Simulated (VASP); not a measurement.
## From VASP inputs to the unnamed code: AlGaN2 (ordered alloy on zincblende lattice)

INCAR

```
LREAL = .FALSE.
LCHARG = .FALSE.
ISMEAR = 0
NBANDS = 21
NELM = 120
ENCUT = 520
PREC = Accurate
LWAVE = .FALSE.
IBRION = -1
SIGMA = 0.01
GGA = CA
LASPH = .TRUE.
NSW = 0
ISIF = 2
EDIFF = 1E-7
```

KPOINTS

```
KPOINTS created by Atomic Simulation Environment
0
Gamma
10 10 10
0 0 0
```

KPOINTS_OPT

```
special points
9
Reciprocal
0.0000000000 0.0000000000 0.0000000000 1
0.5000000000 0.0000000000 0.0000000000 1
0.5000000000 0.1875000281 -0.1875000281 1
0.8124999719 0.5000000000 0.1875000281 1
0.5000000000 0.5000000000 0.5000000000 1
0.3437500140 0.0000000000 -0.3437500140 1
0.6562499860 0.3437500140 0.0000000000 1
0.5000000000 0.5000000000 0.0000000000 1
0.6562499860 0.6562499860 0.1875000281 1
```

POSCAR

```
Al Ga N
 1.0000000000000000
     1.5677238936055955    0.9051258119881991    5.1201613480772936
    -1.5677238936055955    0.9051258119881991    5.1201613480772936
    -0.0000000000000000   -1.8102516239763975    5.1201613480772936
 Al  Ga  N
   1   1   2
Cartesian
  1.5677238936055951  0.9051258119881990  5.1241189263407447
  0.0000000000000000  0.0000000000000003  7.6771268352387541
  0.0000000000000000  0.0000000000000001  5.7193659448271186
 -0.0000000000000000  0.0000000000000005 13.4803967206125126
```

VASP ran with the recommended LDA PAW datasets (26 valence electrons in the cell).

Write an unnamed-code input for this cell and level of theory.



```yaml
crystal:
  lattice:
    - [1.5677238936, 0.905125812, 5.1201613481]
    - [-1.5677238936, 0.905125812, 5.1201613481]
    - [0.0, -1.810251624, 5.1201613481]
  atoms:
    - { symbol: Al, position: [1.0002576467, 0.0002576467, 0.0002576467] }
    - { symbol: Ga, position: [0.4997971947, 0.4997971947, 0.4997971947] }
    - { symbol: "N", position: [0.37234282, 0.37234282, 0.37234282] }
    - { symbol: "N", position: [0.8776023387, 0.8776023387, 0.8776023387] }
kpoints:
  mp_grid: { grid: [10, 10, 10] }
  band_path:
    path:
      - [0.0, 0.0, 0.0]
      - [0.5, 0.0, 0.0]
      - [0.5, 0.1875000281, -0.1875000281]
      - [0.8124999719, 0.5, 0.1875000281]
      - [0.5, 0.5, 0.5]
      - [0.343750014, 0.0, -0.343750014]
      - [0.656249986, 0.343750014, 0.0]
      - [0.5, 0.5, 0.0]
      - [0.656249986, 0.656249986, 0.1875000281]
    npoints: 1
hamiltonian:
  xc: lda
scf:
  occupations: { method: fixed }
  n_extra_bands: 5
output:
  forces: true
  stress: true
  eigenvalues: true
```

Other inputs would serve too.

```json
{"": "gap between bands v and c", "VASP": "2.76 eV", "unnamed code": "2.74 eV"}
{"": "least direct gap", "VASP": "2.76 eV", "unnamed code": "2.74 eV"}
{"": "pressure", "VASP": "-3.9 GPa", "unnamed code": "-4.6 GPa"}
{"": "largest force", "VASP": "0.08 eV/Å", "unnamed code": "0.11 eV/Å"}
```

Datasets and cutoffs are each program's own. VASP's cell holds 26 valence electrons and the unnamed code's 26. LDA means the Perdew–Zunger form with relativistic exchange in VASP and the Perdew–Wang form in the unnamed code. The unnamed code's stress includes a Pulay correction; VASP's doesn't.

Time and hardware: the LDA single point behind this (4 atoms in its input) took 4.6 min on one MPI rank of Intel Xeon Platinum 8488C. The command was `mpirun -np 1 vasp_std`. The host was shared with other jobs, which can slow a run.
